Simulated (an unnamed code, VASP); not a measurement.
**AlPt in VASP and in the unnamed code**

Contents of INCAR:

```
PREC = Accurate
ENCUT = 520
EDIFF = 1E-6
ISMEAR = 0
SIGMA = 0.1
LREAL = False
LASPH = True
NELM = 100
ALGO = Normal
ISIF = 2
LWAVE = False
LCHARG = False
GGA = PE
NBANDS = 14
```

The input KPOINTS:

```
Automatic mesh
0
Gamma
  6 6 6
```

Contents of POSCAR:

```
AlPt
1.0
    0.0000000000      2.6035953300      2.6035953300
    2.6035953300      0.0000000000      2.6035953300
    2.6035953300      2.6035953300      0.0000000000
Al Pt
1 1
Direct
    0.5000000000      0.5000000000      0.5000000000
    0.0000000000      0.0000000000      0.0000000000
```

Input for the unnamed code:

```yaml
crystal:
  lattice:
    - [0.0, 2.60359533, 2.60359533]
    - [2.60359533, 0.0, 2.60359533]
    - [2.60359533, 2.60359533, 0.0]
  atoms:
    - { symbol: Al, position: [0.5, 0.5, 0.5] }
    - { symbol: Pt, position: [0.0, 0.0, 0.0] }
basis:
  ecutwfc: 420
kpoints:
  mp_grid: { grid: [6, 6, 6] }
hamiltonian:
  xc: pbe
scf:
  occupations: { method: gaussian, width: 0.1 }
  lower_state_search: "off"
output:
  forces: true
  stress: true
  eigenvalues: true
```

Change from the starting cell: species swapped into the YSb type (Fm-3m, No. 225).

Alike in both runs: task single point; functional PBE; k mesh 6 × 6 × 6; occupations gaussian, width 0.1 eV; no spin polarisation.

```csv
,VASP,unnamed code
version,VASP 6.6.1,unnamed code
potentials or method,"VASP PAW PBE potentials, release 64 (Al, Pt)","scalar-relativistic, plane waves, PAW"
plane-wave cutoff (eV),520,420
valence electrons in the cell,13,21
```

VASP gave:

```
gap on the k mesh at the Fermi level (eV) : none
pressure (GPa)                            : -5.5
```

Question: What did the unnamed code give for the same quantities?

Answer: gap on the k mesh at the Fermi level (eV): none; pressure (GPa): -5.4.

A gap of «none» marks a metal or a gap that the smearing closes. The two sets of potentials don't hold the same shells in valence.

The runs have no spin-orbit coupling, so splittings on Pt are missing.

Cost of the runs:

|  | VASP | unnamed code |
| --- | --- | --- |
| wall time | not given | 1.7 s |
| run on | 1 core | 1 thread |
| processor | Intel Xeon Platinum 8488C (Sapphire Rapids) | Intel Xeon at 2.5 GHz (Skylake/Cascade Lake) |
| launch command | `mpirun -np 1 vasp_std > vasp.out` | `dft run input.yaml --threads 1 --pin off --max-ram 2560MiB --backend cpu --events-out ev --progress --plain --runs-dir out` |

Each run was timed once on a host shared with other jobs, which can slow it. A run may also have computed things that aren't shown. The unnamed code was a development build. These times show the scale of the cost.
